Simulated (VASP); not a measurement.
# AlGaN2 (Pmc2_1) in VASP: a series of runs, part 2 of 2

VASP 6.6.1. The steps go on from the part before.

### 3 Relaxation of cell and atoms, PBE

Input file INCAR:

```
ALGO     = Normal         # electronic algorithm
EDIFF    = 1E-7           # SCF threshold, eV
EDIFFG   = -0.005         # ionic threshold
ENCUT    = 520            # plane-wave cutoff, eV
GGA      = PE             # functional
IBRION   = 2              # ionic algorithm
ISIF     = 3              # what is computed and relaxed
ISMEAR   = 0              # smearing method
KPAR     = 8            
LASPH    = T              # aspherical terms in the spheres
LCHARG   = F              # write CHGCAR
LREAL    = F              # projectors in reciprocal space
LWAVE    = F              # write WAVECAR
NELM     = 120            # most SCF steps
NSW      = 60             # ionic steps
POTIM    = 0.3            # step
PREC     = Accurate       # precision mode
SIGMA    = 0.03           # smearing width, eV
```

Input file KPOINTS:

```
k-points
0
Gamma
  8 6 6
```

Input file POSCAR:

```
AlGaN2                                  
1.0
    3.1733928570      0.0000000000      0.0000000000
    0.0000000000      5.4858390230      0.0000000000
    0.0000000000      0.0000000000      5.1420195095
  Al              Ga              N             
     2     2     4
Direct
     0.0000000000000000    0.8344946251189336    0.5006645857327493
     0.0000000000000000    0.1655053748810735    0.0006645857327493
     0.5000000000000000    0.3317065723124649    0.5012577915270434
     0.5000000000000000    0.6682934276875352    0.0012577915270433
     0.0000000000000000    0.1591070093384514    0.3715674037464058
     0.5000000000000000    0.6742678970733716    0.3866348389938009
     0.0000000000000000    0.8408929906615484    0.8715674037464057
     0.5000000000000000    0.3257321029266283    0.8866348389938008
```

Potentials or basis: VASP PAW PBE potentials, release 64 (Al, Ga_d, N).

Command:

```sh
$ cat potpaw_PBE.64/Al/POTCAR potpaw_PBE.64/Ga_d/POTCAR potpaw_PBE.64/N/POTCAR > POTCAR
$ mpirun -np 8 vasp_std > vasp.out
```

OUTCAR:

```text
EDIFF = 1E-7
   EDIFFG = -0.005
   ENCUT = 520
   GGA = PE
   IBRION = 2
   ISIF = 3
   ISMEAR = 0
   LASPH = T
   LREAL = F
   NELM = 120
   NSW = 60
   POTIM = 0.3
   PREC = Accurate

 ion  position               nearest neighbor table
   1  0.000  0.834  0.501-   5 1.90   6 1.91   6 1.91   7 1.91   2 3.15   2 3.15
   2  0.000  0.166  0.001-   7 1.90   8 1.91   8 1.91   5 1.91   1 3.15   1 3.15
   3  0.500  0.332  0.501-   5 1.96   5 1.96   6 1.97   8 1.98
   4  0.500  0.668  0.001-   7 1.96   7 1.96   8 1.97   6 1.98
   5  0.000  0.159  0.372-   1 1.90   2 1.91   3 1.96   3 1.96
   6  0.500  0.674  0.387-   1 1.91   1 1.91   3 1.97   4 1.98
   7  0.000  0.841  0.872-   2 1.90   1 1.91   4 1.96   4 1.96
   8  0.500  0.326  0.887-   2 1.91   2 1.91   4 1.97   3 1.98

  LATTYP: Found a simple orthorhombic cell.
 ALAT       =     3.1733928570
 B/A-ratio  =     1.6203539055
 C/A-ratio  =     1.7286983586

  Lattice vectors:

 A1 = (  -3.1733928570,   0.0000000000,   0.0000000000)
 A2 = (   0.0000000000,   0.0000000000,   5.1420195095)
 A3 = (   0.0000000000,   5.4858390230,   0.0000000000)

Analysis of symmetry for initial positions (statically):
=====================================================================
 Subroutine PRICEL returns:
 Original cell was already a primitive cell.

 Routine SETGRP: Setting up the symmetry group for a
 simple orthorhombic supercell.

 Subroutine GETGRP returns: Found  4 space group operations
 (whereof  2 operations were pure point group operations)
 out of a pool of  8 trial point group operations.

The static configuration has the point symmetry C_1h.
 The point group associated with its full space group is C_2v.

Analysis of symmetry for dynamics (positions and initial velocities):
=====================================================================
 Subroutine PRICEL returns:
 Original cell was already a primitive cell.

 Routine SETGRP: Setting up the symmetry group for a
 simple orthorhombic supercell.

 Subroutine GETGRP returns: Found  4 space group operations
 (whereof  2 operations were pure point group operations)
 out of a pool of  8 trial point group operations.

[... 145 lines left out ...]
 non-spin polarized calculation
 Gauss-broadening in eV      SIGMA  =   0.03
  energy-cutoff  :      520.00
  volume of cell :       89.52
 maximum number of plane-waves:      2448
 NGX is ok and might be reduce to    24
   NGX = 11   NGY = 21   NGZ = 19

--------------------------------------- Ionic step        1  -------------------------------------------

 number of electron      51.9999991 magnetization

 Free energy of the ion-electron system (eV)
  ---------------------------------------------------
  ext. energy  EPLUGINS =         0.00000000
  ---------------------------------------------------
  free energy    TOTEN  =       -54.07429797 eV

  energy without entropy =      -54.07429797  energy(sigma->0) =      -54.07429797

------------------------ aborting loop because EDIFF is reached ----------------------------------------

  FORCE on cell =-STRESS in cart. coord.  units (eV):
  Direction    XX          YY          ZZ          XY          YZ          ZX
  --------------------------------------------------------------------------------------
  -------------------------------------------------------------------------------------
  Total        0.0178041      0.0216368      0.0340733      0.0000000      0.0000000      0.0000000
  in kB        0.3186615      0.3872611      0.6098518      0.0000000      0.0000000      0.0000000
  external PRESSURE =       0.4385915 kB  Pullay stress =       0.0000000 kB
[... 113 lines left out ...]
--------------------------------------- Ionic step        4  -------------------------------------------

 number of electron      51.9999991 magnetization

 Free energy of the ion-electron system (eV)
  ---------------------------------------------------
  ext. energy  EPLUGINS =         0.00000000
  ---------------------------------------------------
  free energy    TOTEN  =       -54.07430725 eV

  energy without entropy =      -54.07430725  energy(sigma->0) =      -54.07430725

 E-fermi :   5.5179     XC(G=0): -11.1963

 val. band max:        5.3877074764   @ k =   0.0000   0.0000   0.0000
 cond. band min:       8.2340891402   @ k =   0.0000   0.0000   0.0000
 fundamental gap:      2.8463816638
 Fermi energy:         5.5179332536

 k-point     1 :       0.0000    0.0000    0.0000
  band No.  band energies     occupation
      1      -9.9401      2.00000
      2      -8.9152      2.00000
      3      -8.6451      2.00000
      4      -8.5986      2.00000
      5      -7.5902      2.00000
      6      -7.5854      2.00000
[... 805 lines left out ...]
     30      12.9133      0.00000
     31      13.0895      0.00000

 [... further k-points ...]

------------------------ aborting loop because EDIFF is reached ----------------------------------------

  FORCE on cell =-STRESS in cart. coord.  units (eV):
  Direction    XX          YY          ZZ          XY          YZ          ZX
  --------------------------------------------------------------------------------------
  -------------------------------------------------------------------------------------
  Total       -0.0114891     -0.0100428     -0.0219846      0.0000000      0.0000000      0.0000000
  in kB       -0.2055666     -0.1796889     -0.3933554      0.0000000      0.0000000      0.0000000
  external PRESSURE =      -0.2595369 kB  Pullay stress =       0.0000000 kB
[... 23 lines left out ...]
  FREE ENERGIE OF THE ION-ELECTRON SYSTEM (eV)
  ---------------------------------------------------
  free  energy   TOTEN  =       -54.0743072542 eV

  energy  without entropy=      -54.0743072542  energy(sigma->0) =      -54.07430725

 reached required accuracy - stopping structural energy minimisation
```

OSZICAR:

```text
N       E                     dE             d eps       ncg     rms          rms(c)
DAV:   1     0.498939397124E+03    0.49894E+03   -0.24631E+04  5249   0.253E+03
DAV:   2     0.169927412031E+02   -0.48195E+03   -0.46457E+03  5846   0.616E+02
DAV:   3    -0.586797823055E+02   -0.75673E+02   -0.74460E+02  5695   0.180E+02
DAV:   4    -0.628777334256E+02   -0.41980E+01   -0.41848E+01  7368   0.475E+01
[... 24 lines left out ...]
       N       E                     dE             d eps       ncg     rms          rms(c)
DAV:   1    -0.540743078474E+02   -0.68800E-06   -0.29455E-05  6769   0.657E-02    0.504E-03
DAV:   2    -0.540743074757E+02    0.37166E-06   -0.26064E-06  7438   0.271E-02    0.226E-03
DAV:   3    -0.540743072927E+02    0.18302E-06   -0.18275E-07  3698   0.981E-03    0.679E-04
DAV:   4    -0.540743072542E+02    0.38533E-07   -0.16703E-07  3323   0.321E-03
   4 F= -.54074307E+02 E0= -.54074307E+02  d E =-.928483E-05
```

Wall time 72 s (8 MPI ranks of Intel Xeon Platinum 8488C (Sapphire Rapids), shared host); peak memory 0.35 GiB.

What came out:

```
Free energy                            : -54.0743 eV
Relaxed volume                         : 11.19 Å³/atom
Relaxed cell                           : a = 3.174 Å, b = 5.486 Å, c = 5.143 Å, α = 90.00°, β = 90.00°, γ = 90.00°
Space group after relaxing (to 0.05 Å) : Pmc2_1 (No. 26)
Energy gained by relaxing              : 0.0 meV/atom
Ionic steps                            : 4
Pressure after relaxing                : 0.0 GPa
Largest force after relaxing           : 0.005 eV/Å
Band gap on the k mesh                 : 2.85 eV, direct
```

Forces on the atoms (eV/Å):
```
Al   0.000 -0.004  0.002
Al   0.000  0.004  0.002
Ga   0.000 -0.004 -0.001
Ga   0.000  0.004 -0.001
N    0.000 -0.005  0.000
N    0.000 -0.003  0.000
N    0.000  0.005  0.000
N    0.000  0.003  0.000
```

Final structure:
```cif
data_structure
_symmetry_space_group_name_H-M 'P 1'
_symmetry_Int_Tables_number 1
_cell_length_a 3.1736
_cell_length_b 5.4864
_cell_length_c 5.1428
_cell_angle_alpha 90.000
_cell_angle_beta 90.000
_cell_angle_gamma 90.000
_cell_volume 89.55
loop_
_atom_site_label
_atom_site_type_symbol
_atom_site_fract_x
_atom_site_fract_y
_atom_site_fract_z
_atom_site_occupancy
Al1 Al 0.00000 0.83446 0.50065 1
Al2 Al 0.00000 0.16554 0.00065 1
Ga1 Ga 0.50000 0.33167 0.50123 1
Ga2 Ga 0.50000 0.66833 0.00123 1
N1 N 0.00000 0.15906 0.37159 1
N2 N 0.50000 0.67426 0.38666 1
N3 N 0.00000 0.84094 0.87159 1
N4 N 0.50000 0.32574 0.88666 1
```

### 4 Single point, r2SCAN

Input file INCAR:

```
ALGO     = Normal         # electronic algorithm
EDIFF    = 1E-6           # SCF threshold, eV
ENCUT    = 520            # plane-wave cutoff, eV
ISIF     = 2              # what is computed and relaxed
ISMEAR   = 0              # smearing method
KPAR     = 8            
LASPH    = T              # aspherical terms in the spheres
LCHARG   = F              # write CHGCAR
LMIXTAU  = T            
LREAL    = F              # projectors in reciprocal space
LWAVE    = F              # write WAVECAR
METAGGA  = R2SCAN         # meta-GGA
NBANDS   = 36             # bands
NELM     = 150            # most SCF steps
PREC     = Accurate       # precision mode
SIGMA    = 0.03           # smearing width, eV
```

KPOINTS is that of step 3.

Input file POSCAR:

```
AlGaN2                                  
1.0
    3.1736451836      0.0000000000      0.0000000000
    0.0000000000      5.4863691216      0.0000000000
    0.0000000000      0.0000000000      5.1428019796
  Al              Ga              N             
     2     2     4
Direct
     0.0000000000000000    0.8344614572633010    0.5006490110174819
     0.0000000000000000    0.1655385427367061    0.0006490110174820
     0.5000000000000000    0.3316722275305238    0.5012277429177945
     0.5000000000000000    0.6683277724694762    0.0012277429177945
     0.0000000000000000    0.1590571397718656    0.3715905871025604
     0.5000000000000000    0.6742616513090809    0.3866572789621622
     0.0000000000000000    0.8409428602281344    0.8715905871025604
     0.5000000000000000    0.3257383486909190    0.8866572789621622
```

Command:

```sh
$ cat potpaw_PBE.64/Al/POTCAR potpaw_PBE.64/Ga_d/POTCAR potpaw_PBE.64/N/POTCAR > POTCAR
$ mpirun -np 8 vasp_std > vasp.out
```

It took 2.7 min on 8 MPI ranks of Intel Xeon Platinum 8488C (Sapphire Rapids), shared host; peak memory 0.38 GiB.

It converged, with:

```
Free energy            : -82.2207 eV
Pressure               : -5.0 GPa
Largest force          : 0.027 eV/Å
Band gap on the k mesh : 3.36 eV, direct
```

Forces on the atoms (eV/Å):
```
Al   0.000  0.000  0.007
Al   0.000  0.000  0.007
Ga   0.000  0.006 -0.009
Ga   0.000 -0.006 -0.009
N    0.000  0.010  0.016
N    0.000 -0.023 -0.014
N    0.000 -0.010  0.016
N    0.000  0.023 -0.014
```

Stress tensor (GPa, compression positive):
```
-5.11  0.00  0.00
 0.00 -4.94  0.00
 0.00  0.00 -5.05
```

Levels at points of the mesh, in eV from the valence-band top:
```tsv
k point	band 23	band 24	band 25	band 26	band 27	band 28	band 29	band 30
(0.00, 0.00, 0.00)	-0.55	-0.06	0.00	0.00	3.36	5.56	6.20	6.50
(0.50, 0.00, 0.00)	-1.89	-1.81	-1.60	-1.60	6.28	6.36	7.61	7.93
(0.00, 0.50, 0.00)	-0.63	-0.49	-0.43	-0.22	5.61	5.63	7.17	7.82
(0.50, 0.50, 0.00)	-1.97	-1.85	-0.90	-0.60	5.55	6.11	6.37	6.38
(0.00, 0.00, 0.50)	-0.44	-0.44	-0.40	-0.40	5.33	5.33	5.88	5.88
(0.50, 0.00, 0.50)	-1.39	-1.39	-1.07	-1.07	6.57	6.57	6.99	6.99
(0.00, 0.50, 0.50)	-1.33	-1.33	-0.83	-0.83	6.19	6.19	6.76	6.76
(0.50, 0.50, 0.50)	-1.52	-1.52	-1.39	-1.39	5.17	5.17	5.62	5.62
```

Caveat: the PAW data sets were made with another functional, which shifts forces and pressure a little. r2SCAN opens gaps a little over a GGA but as a rule still falls short of measured ones.

### 5 Relaxation of cell and atoms, PBE

Input file INCAR:

```
ALGO     = Normal         # electronic algorithm
EDIFF    = 1E-6           # SCF threshold, eV
EDIFFG   = -0.01          # ionic threshold
ENCUT    = 520            # plane-wave cutoff, eV
GGA      = PE             # functional
IBRION   = 2              # ionic algorithm
ISIF     = 3              # what is computed and relaxed
ISMEAR   = 0              # smearing method
KPAR     = 8            
LASPH    = T              # aspherical terms in the spheres
LCHARG   = F              # write CHGCAR
LREAL    = F              # projectors in reciprocal space
LWAVE    = F              # write WAVECAR
NELM     = 120            # most SCF steps
NSW      = 90             # ionic steps
PREC     = Accurate       # precision mode
SIGMA    = 0.03           # smearing width, eV
```

Input file KPOINTS:

```
k-points
0
Gamma
  10 10 4
```

Input file POSCAR:

```
AlGaN2
1.0
    3.1741019200      0.0000000000      0.0000000000
   -1.5870509600      2.7488529000      0.0000000000
    0.0000000000      0.0000000000     10.2840000000
Al Ga N
2 2 4
Direct
    0.0000000000      0.0000000000      0.2465966500
    0.6666666700      0.3333333300      0.0035978200
    0.6666666700      0.3333333300      0.4974718000
    0.0000000000      0.0000000000      0.7539867800
    0.6666666700      0.3333333300      0.1893232200
    0.0000000000      0.0000000000      0.4322248200
    0.6666666700      0.3333333300      0.6898094100
    0.0000000000      0.0000000000      0.9471995300
```

Potentials or basis: VASP PAW PBE potentials, release 64 (Al, Ga_d, N).

Command:

```sh
$ cat potpaw_PBE.64/Al/POTCAR potpaw_PBE.64/Ga_d/POTCAR potpaw_PBE.64/N/POTCAR > POTCAR
$ mpirun -np 8 vasp_std > vasp.out
```

OUTCAR:

```text
EDIFF = 1E-6
   EDIFFG = -0.01
   ENCUT = 520
   GGA = PE
   IBRION = 2
   ISIF = 3
   ISMEAR = 0
   LASPH = T
   LREAL = F
   NELM = 120
   NSW = 90
   PREC = Accurate

 ion  position               nearest neighbor table
   1  0.000  0.000  0.247-   6 1.91   5 1.92   5 1.92   5 1.92   2 3.10   2 3.10   2 3.10
   2  0.667  0.333  0.004-   5 1.91   8 1.92   8 1.92   8 1.92   1 3.10   1 3.10   1 3.10
   3  0.667  0.333  0.497-   6 1.95   6 1.95   6 1.95   7 1.98
   4  0.000  0.000  0.754-   7 1.95   7 1.95   7 1.95   8 1.99
   5  0.667  0.333  0.189-   2 1.91   1 1.92   1 1.92   1 1.92
   6  0.000  0.000  0.432-   1 1.91   3 1.95   3 1.95   3 1.95
   7  0.667  0.333  0.690-   4 1.95   4 1.95   4 1.95   3 1.98
   8  0.000  0.000  0.947-   2 1.92   2 1.92   2 1.92   4 1.99

  LATTYP: Found a hexagonal cell.
 ALAT       =     3.1741019200
 C/A-ratio  =     3.2399715760

  Lattice vectors:

 A1 = (   3.1741019200,   0.0000000000,   0.0000000000)
 A2 = (  -1.5870509600,   2.7488529000,   0.0000000000)
 A3 = (   0.0000000000,   0.0000000000,  10.2840000000)

Analysis of symmetry for initial positions (statically):
=====================================================================
 Subroutine PRICEL returns:
 Original cell was already a primitive cell.

 Routine SETGRP: Setting up the symmetry group for a
[... 189 lines left out ...]
  -------------------------------------------------------------------------------------
  Total       -0.2080110     -0.2080110     -0.1859516      0.0000000      0.0000000      0.0000000
  in kB       -3.7141750     -3.7141750     -3.3202906      0.0000000      0.0000000      0.0000000
  external PRESSURE =      -3.5828802 kB  Pullay stress =       0.0000000 kB
[... 239 lines left out ...]
--------------------------------------- Ionic step        7  -------------------------------------------

 number of electron      51.9999999 magnetization

 Free energy of the ion-electron system (eV)
  ---------------------------------------------------
  ext. energy  EPLUGINS =         0.00000000
  ---------------------------------------------------
  free energy    TOTEN  =       -54.03991941 eV

  energy without entropy =      -54.03991941  energy(sigma->0) =      -54.03991941

 E-fermi :   5.7916     XC(G=0): -11.1952

 val. band max:        5.6270685987   @ k =   0.0000   0.0000   0.0000
 cond. band min:       8.2160787539   @ k =   0.0000   0.0000   0.0000
 fundamental gap:      2.5890101552
 Fermi energy:         5.7915832522

 k-point     1 :       0.0000    0.0000    0.0000
  band No.  band energies     occupation
      1      -9.9979      2.00000
      2      -9.4335      2.00000
      3      -9.2620      2.00000
      4      -8.4149      2.00000
      5      -7.6723      2.00000
      6      -7.6723      2.00000
[... 805 lines left out ...]
     30      10.9897      0.00000
     31      12.6420      0.00000

 [... further k-points ...]

------------------------ aborting loop because EDIFF is reached ----------------------------------------

  FORCE on cell =-STRESS in cart. coord.  units (eV):
  Direction    XX          YY          ZZ          XY          YZ          ZX
  --------------------------------------------------------------------------------------
  -------------------------------------------------------------------------------------
  Total        0.0220369      0.0220369      0.0040281      0.0000000      0.0000000      0.0000000
  in kB        0.3942941      0.3942941      0.0720719      0.0000000      0.0000000      0.0000000
  external PRESSURE =       0.2868867 kB  Pullay stress =       0.0000000 kB
[... 23 lines left out ...]
  FREE ENERGIE OF THE ION-ELECTRON SYSTEM (eV)
  ---------------------------------------------------
  free  energy   TOTEN  =       -54.0399194149 eV

  energy  without entropy=      -54.0399194149  energy(sigma->0) =      -54.03991941

 reached required accuracy - stopping structural energy minimisation
```

It took 81 s on 8 MPI ranks of Intel Xeon Platinum 8488C (Sapphire Rapids), shared host; peak memory 0.32 GiB.

Results:

* Free energy: -54.0399 eV
* Relaxed volume: 11.19 Å³/atom
* Relaxed cell: a = 3.172 Å, b = 3.172 Å, c = 10.276 Å, α = 90.00°, β = 90.00°, γ = 120.00°
* Space group after relaxing (to 0.05 Å): P3m1 (No. 156)
* Energy gained by relaxing: 0.0 meV/atom
* Ionic steps: 7
* Pressure after relaxing: 0.0 GPa
* Largest force after relaxing: 0.009 eV/Å
* Band gap on the k mesh: 2.59 eV, direct

Forces on the atoms (eV/Å):
```
Al   0.000  0.000 -0.005
Al   0.000  0.000  0.007
Ga   0.000  0.000 -0.009
Ga   0.000  0.000  0.001
N    0.000  0.000  0.001
N    0.000  0.000 -0.004
N    0.000  0.000  0.003
N    0.000  0.000  0.007
```

Step by step:
| step | energy change (eV) | largest force (eV/Å) | pressure (GPa) | volume (Å³) |
| --- | --- | --- | --- | --- |
| 1 | 0.0000 | 0.0439 | -0.36 | 89.73 |
| 2 | -0.0001 | 0.0248 | 0.32 | 89.40 |
| 3 | -0.0002 | 0.0170 | -0.02 | 89.55 |
| 4 | -0.0002 | 0.0171 | 0.08 | 89.54 |
| 5 | -0.0002 | 0.0187 | 0.00 | 89.55 |
| 6 | -0.0002 | 0.0174 | 0.02 | 89.54 |
| 7 | -0.0002 | 0.0086 | 0.03 | 89.54 |

Final structure:
```cif
data_structure
_symmetry_space_group_name_H-M 'P 1'
_symmetry_Int_Tables_number 1
_cell_length_a 3.1720
_cell_length_b 3.1720
_cell_length_c 10.2762
_cell_angle_alpha 90.000
_cell_angle_beta 90.000
_cell_angle_gamma 120.000
_cell_volume 89.54
loop_
_atom_site_label
_atom_site_type_symbol
_atom_site_fract_x
_atom_site_fract_y
_atom_site_fract_z
_atom_site_occupancy
Al1 Al 0.00000 0.00000 0.24653 1
Al2 Al 0.66667 0.33333 0.00360 1
Ga1 Ga 0.66667 0.33333 0.49730 1
Ga2 Ga 0.00000 0.00000 0.75406 1
N1 N 0.66667 0.33333 0.18937 1
N2 N 0.00000 0.00000 0.43223 1
N3 N 0.66667 0.33333 0.68981 1
N4 N 0.00000 0.00000 0.94731 1
```

A k mesh can miss the band edges.

### 6 The runs side by side

| task | level | cell | k mesh | gap on the mesh (eV) | pressure (GPa) | relaxed volume (Å³/atom) | largest force (eV/Å) |
| --- | --- | --- | --- | --- | --- | --- | --- |
| relaxation of cell and atoms | PBE | relaxed | 8 × 6 × 6 | 2.85 | 0.0 | 11.19 | - |
| single point | r2SCAN | Pmc2_1, 11.19 Å³/atom | 8 × 6 × 6 | 3.36 | -5.0 | - | 0.03 |
| relaxation of cell and atoms | PBE | relaxed | 10 × 10 × 4 | 2.59 | 0.0 | 11.19 | 0.01 |

Alike in all rows: potentials or basis VASP PAW PBE potentials, release 64 (Al, Ga_d, N); no spin polarisation; cutoff (eV) 520; smearing gaussian 0.03 eV.

Caveats: the PAW data sets were made with another functional, which shifts forces and pressure a little (some runs).

Absolute energies hang on the potentials; compare differences alone.
